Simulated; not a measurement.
# Convergence notes, G0W0 on NaAlO2 (ordering on rocksalt)

NaAlO2, ordered on the rocksalt lattice (R-3m) with 4 atoms a cell, relaxed with r2SCAN; one-shot G0W0 without spin-orbit coupling. Simulation only: spin-unpolarised, and no claim that this is the phase found in nature.

```
CELL_PARAMETERS angstrom
1.43263 0.82713 5.28048
-1.43263 0.82713 5.28048
0.00000 -1.65426 5.28048
ATOMIC_POSITIONS crystal
Na 0.00000 0.00000 0.00000
Al 0.50000 0.50000 0.50000
O 0.22982 0.22982 0.22982
O 0.77018 0.77018 0.77018
```

Gaps are read over the mesh points alone. G0W0 values are finite-basis, finite-mesh values.

| start | potentials | frequency model | mesh | empty bands | screening cutoff (eV) | Kohn-Sham gap (eV) | G0W0 gap (eV) | rough cost |
| --- | --- | --- | --- | --- | --- | --- | --- | --- |
| PBE | PAW | contour deformation | 6×6×6 | 61 | 80 | 5.12 | 7.38 | 2.9 core-minutes |
| PBE | PAW | contour deformation | 6×6×6 | 141 | 140 | 5.12 | 7.65 | 8 core-minutes |
| PBE | PAW | contour deformation | 6×6×6 | 259 | 210 | 5.12 | 7.80 | 24 core-minutes |
| HSE06 | PAW | contour deformation | 6×6×6 | 141 | 140 | 6.86 | 8.47 | 10 core-minutes |
| LDA | PAW | contour deformation | 6×6×6 | 141 | 140 | 4.98 | 7.67 | 7 core-minutes |
| r2SCAN | PAW | contour deformation | 6×6×6 | 141 | 140 | 5.91 | 8.10 | 11 core-minutes |
| PBE | PAW | Godby-Needs pole | 6×6×6 | 141 | 140 | 5.12 | 7.63 | 9 core-minutes |
| PBE | PAW | contour deformation | 8×8×8 | 61 | 80 | 5.12 | 7.37 | 15 core-minutes |

G0W0 moves the gap on the mesh from 5.12 eV (PBE) to 7.80 eV (direct at Γ). Renormalisation factors Z lie between 0.79 and 0.85.

Raising bands and cutoff together moves the gap by +0.27 eV (80 to 140 eV), then +0.15 eV (140 to 210 eV); the last step is still large, so the basis limit isn't reached. Starting from HSE06 (6.86 eV against PBE's 5.12 eV) gives 8.47 eV, +0.82 eV from G0W0@PBE at the same screening cutoff. Starting from LDA (4.98 eV against PBE's 5.12 eV) gives 7.67 eV, +0.02 eV from G0W0@PBE at the same screening cutoff. Starting from r2SCAN (5.91 eV against PBE's 5.12 eV) gives 8.10 eV, +0.45 eV from G0W0@PBE at the same screening cutoff. The Godby-Needs plasmon pole differs from contour deformation by -0.02 eV. An 8×8×8 mesh in place of 6×6×6 changes the opening over PBE by -0.01 eV (the gap on the mesh by -0.01 eV). r2SCAN runs take a wave cutoff of 500 eV.

Hardware for the timed runs behind this: 2 threads of Arm Neoverse V2. The hosts were shared, and the program was a development build.
